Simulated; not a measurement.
**Two runs on Si**

The structure comes from a relaxation in the same program, started in the diamond type. Whether it is a known phase or the ground state wasn't checked. The listed cell was then made from it by scaling, straining or moving an atom.

First run: DFT, PBE, all-electron LAPW, scalar-relativistic.

Command: `dft run input.yaml --threads 1 --pin off --max-ram 2048MiB --backend cpu --events-out ev --progress --plain --runs-dir out` The run took 88 s on 1 thread of Arm Neoverse V1 (shared host), peak memory 1.1 GiB.

```yaml
crystal:
  lattice:
    - [0.0, 2.7349159646, 2.7349159646]
    - [2.7349159646, 0.0, 2.7349159646]
    - [2.7349159646, 2.7349159646, 0.0]
  atoms:
    - { symbol: Si, position: [0.0, 0.0, 0.0310258162] }
    - { symbol: Si, position: [0.25, 0.25, 0.25] }
kpoints:
  mp_grid: { grid: [13, 13, 13] }
scf:
  occupations: { method: fermi_dirac, width: 0.05 }
hamiltonian:
  xc: pbe
  pseudopotentials: { kind: all_electron, lapw: { basis_error: 0.00025 } }
output:
  forces: true
  stress: true
  eigenvalues: true
```

Result: converged; pressure 0.46 GPa; largest force 1.575 eV/Å; no gap on the k mesh; 6 SCF iterations.

The input is then changed:

```diff
@@ -10,7 +10,8 @@
   mp_grid: { grid: [13, 13, 13] }
 scf:
-  occupations: { method: fermi_dirac, width: 0.05 }
+  occupations: { method: cold, width: 0.3 }
+  mixing: { algorithm: broyden, beta: 0.1 }
 hamiltonian:
-  xc: pbe
+  xc: lda
   pseudopotentials: { kind: all_electron, lapw: { basis_error: 0.00025 } }
 output:
```

(1) What does the second run give?

Answers

(1) It converged; pressure -2.93 GPa; largest force 1.508 eV/Å; no gap on the k mesh; 12 SCF iterations.
